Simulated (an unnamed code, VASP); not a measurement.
**AlB63N64 (Al_B) in two plane-wave programs**

Wanted: the spread between two codes on one cell, functional and k mesh. Of the first pair: The structure shown is the start of the unnamed-code relaxation below; VASP solves that cell, so the two are compared at the walk's first step.

Main program and level: unnamed code; plane waves, with VASP 6.6.1 beside it; r2SCAN.

## Step 1: Set-up

The cell holds 128 atoms: 63 B, 64 N and 1 Al. Cell: a = 10.207 Å, b = 10.207 Å, c = 10.207 Å, α = 60.0°, β = 60.0°, γ = 60.0°. It derives from BN (BN (F-43m)). Nearest the centre at fractional (0.500, 0.500, 0.500): Al128 at 0.05 Å, N90 at 1.53 Å, N105 at 1.53 Å, N102 at 1.55 Å, N106 at 1.56 Å, B40 at 2.52 Å, B27 at 2.52 Å, B42 at 2.53 Å. The cell carries charge +1.

## Step 2: unnamed code: relaxation, r2SCAN

The unnamed code runs on its PAW soft_1 files.

The two programs are compared at the cell with which this relaxation starts, whose forces are those of its first step.

The input, input.yaml:

```yaml
crystal:
  lattice:
    - [0.0, 1.80443111, 1.80443111]
    - [1.80443111, 0.0, 1.80443111]
    - [1.80443111, 1.80443111, 0.0]
  atoms:
    - { symbol: B, position: [0.0, 0.0, 0.0] }
    - { symbol: "N", position: [0.25, 0.25, 0.25] }
  supercell: [4, 4, 4]
  defects: [{ substitution: { at: 84, symbol: Al } }]
total_charge: 1
basis:
  ecutwfc: 500
  xc_grid: 2
hamiltonian:
  xc: r2scan
  pseudopotentials: { kind: paw, paw: { folder: soft_1 } }
kpoints:
  mp_grid: { grid: [1, 1, 1], shift: [0.25, 0.25, 0.25] }
magnetization:
  spin_polarized: true
  initial_magnetization: 1
  spin_locking: { lock_magnetization: hard }
scf:
  occupations: { method: fixed }
  max_iter: 80
output:
  forces: true
  charged_corrections:
    epsilon: 4.64
    static_epsilon: 6.93
    defect_position: [0.5, 0.5, 0.5]
relax:
  f_tol: 0.02
  max_steps: 60
  random_displacement: { amplitude: 0.05, seed: 4447 }
checkpoint:
  write: "../qp1_M1.relax.run"
  compress: false
  write_wavefunctions: true
  write_every: 100000
```

Run with:

```
$ dft run input.yaml --threads 8 --pin off --max-ram 18841MiB --backend cpu --events-out ev --progress --plain --runs-dir out
```

Numbers of over 12 decimals in the logs are rounded to 6 here.

Output:

```text
Warning: This run holds its total moment fixed (magnetization.spin_locking.lock_magnetization: hard) and mixes its density by anderson or broyden (scf.mixing.algorithm, typed or taken by auto). Slabs with a fixed moment have converged under broyden above another state at the same moment, at the default mixing steps and at smaller ones, and under scf.lower_state_search: standard, light or off a state that such a mixer [...]
Engine: dft, aarch64-unknown-linux-gnu
Pseudopotentials: kind: paw
Pseudopotential: B, paw, valence charge 3, recommended cutoff 500 eV (meta_gga), soft_1/B.paw
Pseudopotential: N, paw, valence charge 5, recommended cutoff 500 eV (meta_gga), soft_1/N.paw
Pseudopotential: Al, paw, valence charge 3, recommended cutoff 500 eV (meta_gga), soft_1/Al.paw
Functional definition: r2SCAN
  parameter k0 = 0.174
  parameter k1 = 0.065
  parameter a1 = 4.9479
  exchange = r2scan_x(k0 = k0, k1 = k1, a1 = a1)
  correlation = r2scan_c
Crystal: 128 atoms, lattice volume = 752.023 Å³
Basis set: ecut = 500 eV, 19195 PW (Γ), exchange–correlation on 150×150×150 points (8 copies of the dense FFT grid, shifted against one another)
Bands: 384, of which v1, the nominal top of the filled ones, is band 256 counted from 1 (255 counted from 0)
Symmetry: 1 space group operations
k-points: 1
Non-local potential: B, projectors of the file, l = 0: 2, l = 1: 2, l = 2: 1
Non-local potential: N, projectors of the file, l = 0: 2, l = 1: 2, l = 2: 1
Non-local potential: Al, projectors of the file, l = 0: 2, l = 1: 2, l = 2: 1
PAW form: soft (Blöchl's): semilocal exchange-correlation on the pseudo side does not see the compensation charge
PAW frozen core: B, regenerated for the run's functional (the file was generated under x = pbe(κ = 0.804, μ = 0.219515), c = pbe(β = 0.066725))
PAW frozen core: N, regenerated for the run's functional (the file was generated under x = pbe(κ = 0.804, μ = 0.219515), c = pbe(β = 0.066725))
PAW frozen core: Al, regenerated for the run's functional (the file was generated under x = pbe(κ = 0.804, μ = 0.219515), c = pbe(β = 0.066725))
PAW one-centre angular grid: B, 302 points (default); XC on 223 of its mesh's 2233 points in the sphere
PAW one-centre angular grid: N, 302 points (default); XC on 160 Gauss nodes
PAW one-centre angular grid: Al, 302 points (default); XC on 160 Gauss nodes
Initial density: superposition of atomic densities (chi_scale 0.1, normalization cell, long waves kept (reshape's long-wave potential 0.06 eV rms))
Starting moments: Σ|m| = 1 μB on 128 of 128 sites
Initial wavefunctions: pseudopotential atomic-orbital guess
Functional: x = r2scan, c = r2scan; τ floored in thin density (d = 2e-4 eV/Å³)
SCF iter   1: F=—  HF=-35217.870483 eV  |F-HF|=—  |Δ(HF+E_count)|=         —  Δρ=7.70e-2 (↑7.70e-2 ↓7.60e-2)  dr2=1.46e2  dr2_τ=8.31e0  dr2_m=1.81e-2  M=1.000 μB ∫|m|=1.003 μB  β_m=1.20  ethr=3.10e-3  ⟨swp⟩=5.0  Hψ=2608  notcnv=0  defer=250
preconditioner: auto → Resta (q_TF=auto, 2.558 Å⁻¹)  ε∞=3.5  [insulator: Δε(μ)=0.025 eV  Ē_g=19.327 eV  n_scr=180 (ndim 8)  ℏωp=30.6 eV  f_vac=0.000  ε∞_Penn≈3.5]
spin=Collinear: Resta preconditioning applied to the charge; magnetization (m = ρ↑ − ρ↓) channel mixes plain (no charge-response kernel on spin).
SCF iter   2: F=—  HF=-35198.436638 eV  |F-HF|=—  |Δ(HF+E_count)|=    1.94e1  Δρ=4.82e-2 (↑4.82e-2 ↓4.81e-2)  dr2=5.41e1  dr2_τ=4.78e-1  dr2_m=4.63e-4  M=1.000 μB ∫|m|=1.162 μB  β_m=1.20  ethr=3.10e-3  ⟨swp⟩=2.0  Hψ=1298  notcnv=0  defer=250  κ⁻¹=1.0e0(r=1)
SCF iter   3: F=—  HF=-35195.593208 eV  |F-HF|=—  |Δ(HF+E_count)|=    2.84e0  Δρ=2.35e-2 (↑2.35e-2 ↓2.35e-2)  dr2=1.02e1  dr2_τ=8.12e-2  dr2_m=5.98e-4  M=1.000 μB ∫|m|=1.248 μB  β_m=1.20  ethr=3.10e-3  ⟨swp⟩=2.0  Hψ=1042  notcnv=0  defer=250  κ⁻¹=9.4e-2(r=2)
SCF iter   4: F=—  HF=-35196.258683 eV  |F-HF|=—  |Δ(HF+E_count)|=   6.65e-1  Δρ=1.35e-2 (↑1.34e-2 ↓1.35e-2)  dr2=3.17e0  dr2_τ=2.93e-2  dr2_m=9.18e-4  M=1.000 μB ∫|m|=1.237 μB  β_m=1.20  ethr=1.99e-3  ⟨swp⟩=2.0  Hψ=791  notcnv=0  defer=250  κ⁻¹=1.3e-2(r=3)
SCF iter   5: F=—  HF=-35196.247273 eV  |F-HF|=—  |Δ(HF+E_count)|=   1.14e-2  Δρ=2.06e-3 (↑2.06e-3 ↓2.04e-3)  dr2=4.14e-2  dr2_τ=2.41e-3  dr2_m=8.85e-4  M=1.000 μB ∫|m|=1.213 μB  β_m=1.20  ethr=6.21e-4  ⟨swp⟩=3.0  Hψ=1042  notcnv=0  defer=250  κ⁻¹=3.1e-4(r=4)
[...]
- { symbol: B, position: [-0.000845289, 0.500414, 0.749947] }
    - { symbol: N, position: [0.060070, 0.562318, 0.814845] }
    - { symbol: B, position: [0.000131122, 0.750356, -0.000445797] }
    - { symbol: N, position: [0.062752, 0.812291, 0.062312] }
    - { symbol: B, position: [0.000125974, 0.750360, 0.249439] }
    - { symbol: N, position: [0.062610, 0.812333, 0.312324] }
    - { symbol: B, position: [-0.000762452, 0.750876, 0.499421] }
    - { symbol: N, position: [0.060164, 0.814618, 0.562442] }
    - { symbol: B, position: [-0.000782328, 0.750890, 0.749954] }
    - { symbol: N, position: [0.062600, 0.812348, 0.812386] }
    - { symbol: B, position: [0.250014, 0.000449409, -0.000435238] }
    - { symbol: N, position: [0.312649, 0.062296, 0.062385] }
    - { symbol: B, position: [0.249999, 0.000581887, 0.249405] }
    - { symbol: N, position: [0.312758, 0.062271, 0.312313] }
    - { symbol: B, position: [0.250025, 0.00053997, 0.499515] }
    - { symbol: N, position: [0.312668, 0.062287, 0.562329] }
    - { symbol: B, position: [0.250028, 0.000435963, 0.749466] }
    - { symbol: N, position: [0.312779, 0.062079, 0.812410] }
    - { symbol: B, position: [0.249963, 0.250298, -0.000279707] }
    - { symbol: N, position: [0.312754, 0.312265, 0.062302] }
    - { symbol: B, position: [0.250079, 0.250381, 0.249505] }
    - { symbol: N, position: [0.312763, 0.312252, 0.312332] }
    - { symbol: B, position: [0.249979, 0.250270, 0.499502] }
    - { symbol: N, position: [0.312591, 0.311970, 0.562674] }
    - { symbol: B, position: [0.249927, 0.250249, 0.749665] }
    - { symbol: N, position: [0.312593, 0.312006, 0.812402] }
    - { symbol: B, position: [0.249967, 0.500444, -0.000333977] }
    - { symbol: N, position: [0.312641, 0.562272, 0.062368] }
    - { symbol: B, position: [0.249953, 0.500443, 0.249382] }
    - { symbol: N, position: [0.312542, 0.562605, 0.312134] }
    - { symbol: B, position: [0.244819, 0.501756, 0.500661] }
    - { symbol: N, position: [0.290837, 0.569477, 0.569619] }
    - { symbol: B, position: [0.244742, 0.501782, 0.752216] }
    - { symbol: N, position: [0.312554, 0.562609, 0.812362] }
    - { symbol: B, position: [0.250020, 0.750372, -0.000455179] }
    - { symbol: N, position: [0.312755, 0.812340, 0.062176] }
    - { symbol: B, position: [0.249934, 0.750575, 0.249347] }
    - { symbol: N, position: [0.312560, 0.812366, 0.312130] }
    - { symbol: B, position: [0.245148, 0.753157, 0.500576] }
    - { symbol: N, position: [0.312571, 0.812373, 0.562621] }
    - { symbol: B, position: [0.249943, 0.750554, 0.749634] }
    - { symbol: N, position: [0.312773, 0.812336, 0.812399] }
    - { symbol: B, position: [0.500137, 0.000335487, -0.000503911] }
    - { symbol: N, position: [0.562789, 0.062292, 0.062383] }
    - { symbol: B, position: [0.500126, 0.000523614, 0.249431] }
    - { symbol: N, position: [0.562789, 0.062272, 0.312227] }
    - { symbol: B, position: [0.500204, 0.00026574, 0.499597] }
    - { symbol: N, position: [0.562949, 0.059447, 0.562482] }
[...]
- { symbol: Al, position: [0.500105, 0.500100, 0.499667] }
[...]
- { symbol: B, position: [0.750537, 0.500414, -0.00142018] }
    - { symbol: N, position: [0.815287, 0.562306, 0.059647] }
    - { symbol: B, position: [0.752780, 0.501778, 0.244173] }
    - { symbol: N, position: [0.812819, 0.562610, 0.312109] }
    - { symbol: B, position: [0.752784, 0.501717, 0.500798] }
    - { symbol: N, position: [0.815245, 0.562295, 0.562424] }
    - { symbol: B, position: [0.750551, 0.500371, 0.749956] }
    - { symbol: N, position: [0.812752, 0.562251, 0.812310] }
    - { symbol: B, position: [0.750541, 0.750875, -0.00136454] }
    - { symbol: N, position: [0.812846, 0.812334, 0.062159] }
    - { symbol: B, position: [0.750232, 0.750531, 0.249360] }
    - { symbol: N, position: [0.812855, 0.812314, 0.312331] }
    - { symbol: B, position: [0.750542, 0.750854, 0.499469] }
    - { symbol: N, position: [0.812784, 0.812178, 0.562379] }
    - { symbol: B, position: [0.750093, 0.750433, 0.749491] }
    - { symbol: N, position: [0.812772, 0.812206, 0.812313] }
```

Elapsed: 4.9 min, on 8 threads of Arm Neoverse V2, shared host; peak memory 4.6 GiB.

In the SCF lines HF is the Harris–Foulkes energy and dr2 the Hartree energy of the density residual, in eV; the loop may stop once dr2 is under the threshold and the program's other checks hold. Hψ counts applications of the Hamiltonian.

## Step 3: VASP: single point, r2SCAN, start cell, pair 1

The same cell, functional and mesh now go to VASP, with its own data sets.

Lines of VASP's logs that name or quote its potential files are left out.

The input, INCAR:

```
SYSTEM = AlB63N64
PREC = Accurate
ENCUT = 580
EDIFF = 1E-06
NELM = 200
ISMEAR = 0
SIGMA = 0.01
LREAL = Auto
ALGO = Normal
METAGGA = R2SCAN
LASPH = .TRUE.
NELECT = 511
NBANDS = 345
ISPIN = 2
MAGMOM = -0 -0 0 -0 -0 -0 -0 -0 -0 -0 -0 -0 -0 -0 -0 -0 -0 -0 -0 -0 -0 -0 -0 -0 -0 -0 -0 -0 -0 0 0 -0 0 -0 0 -0 -0 -0 0 0 -0 -0 -0 -0 0 0 -0 -0 -0 -0 -0 -0 -0 0 -0 -0 -0 -0 -0 -0 -0 -0 -0 0.01 0.01 0.01 0.01 0.01 0.01 0.01 0.01 0.01 0.01 0.01 0.01 0.01 0.01 0.02 0.01 0.01 0.01 0.01 0.01 0.01 0.01 0.01 0.01 0.01 0.01 0.01 0.01 0.01 0.01 0.01 0.01 0.01 0.01 0.02 0.02 0.01 0.01 0.02 0.01 0.01 0.01 0.01 0.01 0.01 0.01 0.01 0.01 0.01 0.01 0.02 0.01 0.01 0.01 0.01 0.01 0.01 0.01 0.01 0.01 0.01 0.01 0.01 0.01 0
LORBIT = 11
LWAVE = .FALSE.
LCHARG = .FALSE.
ISIF = 2
ISYM = 0
NUPDOWN = 1
GGA_COMPAT = .FALSE.
LMIXTAU = .TRUE.
```

The input, POSCAR:

```
AlB63N64
1.0
    0.0000000000      7.2177244223      7.2177244223
    7.2177244223      0.0000000000      7.2177244223
    7.2177244223      7.2177244223      0.0000000000
B N Al
63 64 1
Direct
    0.9952968556      0.0050245753      0.0003735249
    0.9974064540      0.0039062866      0.2528891924
[... 21 atom lines left out ...]
    0.2508278779      0.2473772058      0.7464921331
[... 2 atom lines left out ...]
    0.2506010058      0.5005990515      0.5042242938
    0.2517150689      0.4946337365      0.7496364066
[... 1 atom line left out ...]
    0.2529027701      0.7532927529      0.2490848077
    0.2463324167      0.7553007265      0.4975857057
    0.2522599082      0.7441767219      0.7529268481
[... 6 atom lines left out ...]
    0.4967788724      0.2483727412      0.4990173896
    0.4995001595      0.2553988476      0.7493658920
[... 1 atom line left out ...]
    0.5030784341      0.4948085146      0.2532161652
    0.5026783772      0.5041378400      0.7461111958
[... 1 atom line left out ...]
    0.5049341436      0.7515552247      0.2470463536
    0.5026598118      0.7541516802      0.4961046987
[... 6 atom lines left out ...]
    0.7513586946      0.2473215789      0.2462953552
    0.7489242708      0.2525179535      0.4948375403
    0.7531806677      0.2537336414      0.7466633782
[... 1 atom line left out ...]
    0.7520588460      0.4940111719      0.2516810554
    0.7490556142      0.4965801948      0.5057792161
[... 2 atom lines left out ...]
    0.7531658431      0.7493722652      0.2445865756
[... 12 atom lines left out ...]
    0.0607825922      0.5672131215      0.5579740600
    0.0621001820      0.5640152993      0.8166809447
[... 10 atom lines left out ...]
    0.3184548710      0.3103520402      0.5611747225
    0.3155091365      0.3068626440      0.8124538507
[... 1 atom line left out ...]
    0.3106202688      0.5578553938      0.3148680065
    0.3170273435      0.5573037657      0.5631996682
    0.3167476848      0.5574351783      0.8143157256
[... 1 atom line left out ...]
    0.3145681197      0.8165295120      0.3115588610
    0.3091160551      0.8110038784      0.5682861051
[... 3 atom lines left out ...]
    0.5645996940      0.0634317651      0.5566186467
    0.5627112872      0.0650107946      0.8067837810
[... 1 atom line left out ...]
    0.5631940570      0.3148915596      0.3152599582
    0.5655374549      0.3138035435      0.5566119271
    0.5651222271      0.3162976814      0.8110340819
    0.5676340991      0.5584679137      0.0604055343
    0.5567632906      0.5636150346      0.3160669300
    0.5661593268      0.5568300706      0.5639680544
    0.5607996043      0.5677070445      0.8083140417
    0.5667825149      0.8071668658      0.0624529247
    0.5569073111      0.8163552881      0.3129577091
    0.5586292527      0.8161593122      0.5594757799
[... 3 atom lines left out ...]
    0.8140471506      0.0612999297      0.5576310156
[... 2 atom lines left out ...]
    0.8112036644      0.3183944642      0.3094965074
    0.8098936947      0.3183904463      0.5616014498
[... 2 atom lines left out ...]
    0.8145651809      0.5665644406      0.3114868161
    0.8132429498      0.5674635467      0.5578415390
[... 5 atom lines left out ...]
    0.5050043181      0.4965778395      0.4969747790
```

The input, KPOINTS:

```
Points of the shifted mesh
1
Reciprocal
 0.2500000000  0.2500000000  0.2500000000 1
```

Potentials, in the order of the species: B, N and Al (PBE family, release 64).

Run with:

```
$ export OMP_NUM_THREADS=3
$ mpirun -np 1 vasp_std
```

Output:

```text
[banner, memory and clock lines left out]
running    1 mpi-ranks, on    1 nodes
[...]
Offloading initialized ...    1 GPUs detected
[...]
|                                                                             |
|               ----> ADVICE to this user running VASP <----                  |
|                                                                             |
|     You enforced a specific xc type in the INCAR file but a different       |
|     [... a line on the potential file left out ...]
|     I HOPE YOU KNOW WHAT YOU ARE DOING!                                     |
|                                                                             |

 LDA part: xc-table for (None), standard interpolation
 POSCAR, INCAR and KPOINTS ok, starting setup
[...]
entering main loop
       N       E                     dE             d eps       ncg     rms          rms(c)
DAV:   1     0.231158340002E+04    0.23116E+04   -0.30032E+05  1380   0.164E+03
DAV:   2    -0.123882639487E+04   -0.35504E+04   -0.33975E+04  1694   0.380E+02
DAV:   3    -0.142648001172E+04   -0.18765E+03   -0.18609E+03  1720   0.899E+01
DAV:   4    -0.142923700387E+04   -0.27570E+01   -0.27472E+01  1680   0.108E+01
DAV:   5    -0.142929088306E+04   -0.53879E-01   -0.53783E-01  1680   0.129E+00BRMIX: very serious problems
 the old and the new charge density differ
 old charge density:   512.00000 new  511.00000
    0.551E+01
DAV:   6    -0.121837501101E+04    0.21092E+03   -0.11547E+02  1632   0.182E+01    0.289E+01
DAV:   7    -0.121869416482E+04   -0.31915E+00   -0.31219E+01  1672   0.106E+01    0.156E+01
DAV:   8    -0.121855668209E+04    0.13748E+00   -0.39408E+00  1688   0.419E+00    0.374E+00
DAV:   9    -0.121848102484E+04    0.75657E-01   -0.80252E-01  1640   0.205E+00    0.983E-01
[...]
DAV:  19    -0.121848425870E+04   -0.16827E-05   -0.71817E-05  1656   0.220E-02    0.116E-02
DAV:  20    -0.121848425915E+04   -0.45580E-06   -0.25573E-05  1696   0.107E-02    0.648E-03
DAV:  21    -0.121848425981E+04   -0.65303E-06   -0.59944E-06  1080   0.367E-03
   1 F= -.12184843E+04 E0= -.12184837E+04  d E =-.107495E-02  mag=     1.0000
```

Parts of OUTCAR (step 3):

```text
 magnetization (x)
# of ion       s       p       d       tot
------------------------------------------
    1       -0.001   0.000   0.000  -0.001
    2       -0.001   0.001   0.000  -0.000
    3       -0.001  -0.000   0.000  -0.001
    4       -0.001   0.000   0.000  -0.001
    5       -0.001   0.002   0.000   0.001
    6       -0.001  -0.000   0.000  -0.001
[...]
126        0.000   0.012   0.000   0.012
  127        0.000   0.008   0.000   0.009
  128       -0.000   0.001   0.000   0.001
--------------------------------------------------
tot         -0.008   0.854   0.000   0.846
```

The run ends at a pressure of 7.32 GPa, with forces up to 15 eV/Å.

## Step 4: Side by side

Known differences besides the potentials themselves: VASP starts from the moments at which the unnamed code ended; VASP keeps PBE cores, the unnamed code makes them for the functional; fixed occupations in the unnamed code, narrow Gaussian smearing in VASP; the cutoff is 500 eV in the unnamed code and 580 eV in VASP (PREC = Accurate, projectors in real space). Total energies have different zeros and are not compared.

Forces on 7 of the 128 atoms, those with the largest forces and the largest differences (eV/Å; atoms numbered as in POSCAR):

```tsv
atom	unnamed code x, y, z	VASP x, y, z
N75	-2.455, -1.633, -0.332	-2.474, -1.642, -0.328
N90	7.494, -7.053, -6.271	7.646, -7.190, -6.384
N101	-2.395, -1.179, -1.183	-2.414, -1.185, -1.188
N102	-6.923, 7.920, -8.561	-7.089, 8.078, -8.743
N105	-8.732, -7.975, 9.392	-8.895, -8.162, 9.578
N106	6.838, 4.857, 6.803	6.985, 4.960, 6.943
Al128	3.813, 0.793, -0.070	3.885, 0.809, -0.070
```

The forces differ by 30 meV/Å r.m.s., which is 1.7 % of the r.m.s. force of 1.785 eV/Å (both taken over all components). Moments aren't recorded for both runs of this pair, so they may hold unlike magnetic states. The cell carries a charge of +1 e against a uniform background, so its pressure also hangs on how the neutralising background is counted, and in a defect's cell a gap may be the spacing between its levels.

## Step 5: unnamed code: relaxation, r2SCAN

This run makes the geometry at which the two programs are then compared.

The structure compared here is the end of the unnamed-code relaxation.

This is the run of step 2 again, met here at its other cell.

[end of part 1 of 2]

[Lines on the potential files, build, host, timing and source positions are cut from VASP's logs without a mark.]

[Logs are printed without paths, hosts, clocks, repeated set-up lines and the standing remarks that a program may print on its own settings, such as how far it seeks lower states.]

[Hosts, paths, dates, database ids (printed as entryN), source tags and the programs' standing remarks are cut or masked in the printed files.]

[VASP runs that did not converge can be left out without a line of their own.]
